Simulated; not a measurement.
GaB2Sb3, ordered on the zincblende lattice (I-4m2) with 6 atoms a cell, relaxed with r2SCAN. It is tetragonal, I-4m2 (No. 119); a = 3.895 Å, c = 16.879 Å in the conventional setting, 21.34 Å³ an atom. B is surrounded by 4 Sb at 2.33 Å; Sb is surrounded by 4 B at 2.33 Å; Sb is surrounded by 2 B at 2.33 Å and 2 Ga at 2.56 Å; Ga is surrounded by 4 Sb at 2.56 Å.

4 runs of the program on this cell differ in the functional (and in the settings that go with it). Levels are in eV from each run's valence top; v1 is the last filled band, c1 the first empty one.

Run A, mean stress -0.9 GPa (compression positive):
```tsv
point	v4	v3	v2	v1	c1	c2
Γ	-2.98	-0.48	0.00	0.00	1.42	1.43
X	-4.83	-4.61	-3.97	-3.95	1.34	2.00
P	-4.59	-4.45	-4.11	-4.04	1.64	2.46
```

Run B, mean stress +1.6 GPa (compression positive):
```tsv
point	v4	v3	v2	v1	c1	c2
Γ	-2.70	-0.50	0.00	0.00	0.26	0.33
X	-4.35	-4.16	-3.58	-3.57	0.23	0.84
P	-4.15	-4.02	-3.71	-3.65	0.48	1.28
```

Run C, mean stress 0.0 GPa (compression positive):
```tsv
point	v4	v3	v2	v1	c1	c2
Γ	-2.84	-0.51	0.00	0.00	0.42	0.46
X	-4.54	-4.36	-3.77	-3.76	0.38	1.04
P	-4.34	-4.21	-3.91	-3.84	0.66	1.47
```

Run D, mean stress -0.7 GPa (compression positive):
```tsv
point	v4	v3	v2	v1	c1	c2
Γ	-2.93	-0.50	0.00	0.00	0.80	0.81
X	-4.74	-4.53	-3.91	-3.89	0.72	1.37
P	-4.51	-4.38	-4.04	-3.97	1.01	1.81
```

**Question.** Match the runs to PBE, r2SCAN, HSE06, PBE0.

**Answer.** A is PBE0, B is PBE, C is r2SCAN, D is HSE06. In order of the gap: PBE 0.22, r2SCAN 0.37, HSE06 0.71, PBE0 1.33 eV. The stress vanishes for r2SCAN, which relaxed the cell.

The calculation is spin-unpolarised, and the structure need not be a phase that has been made.

Spin-orbit coupling is left out, which matters wherever the heavy atoms make up the band edges.

The stress of a hybrid is loosely converged in these runs.

Wall times with 6 atoms in the input: PBE band structure, 21 s; r2SCAN single point, 25 s; PBE relaxation, 47 s; r2SCAN relaxation, 83 s; HSE06 single point, 6.4 min; PBE0 single point, 6.7 min. They ran on 4 threads of Arm Neoverse V2. Launch command: `dft run input.yaml --threads 4 --pin off --max-ram 6451MiB --backend cpu --events-out ev --progress --plain --runs-dir out`. The times give a sense of scale, and aren't a controlled comparison. The hosts were shared, and the program was a development build.
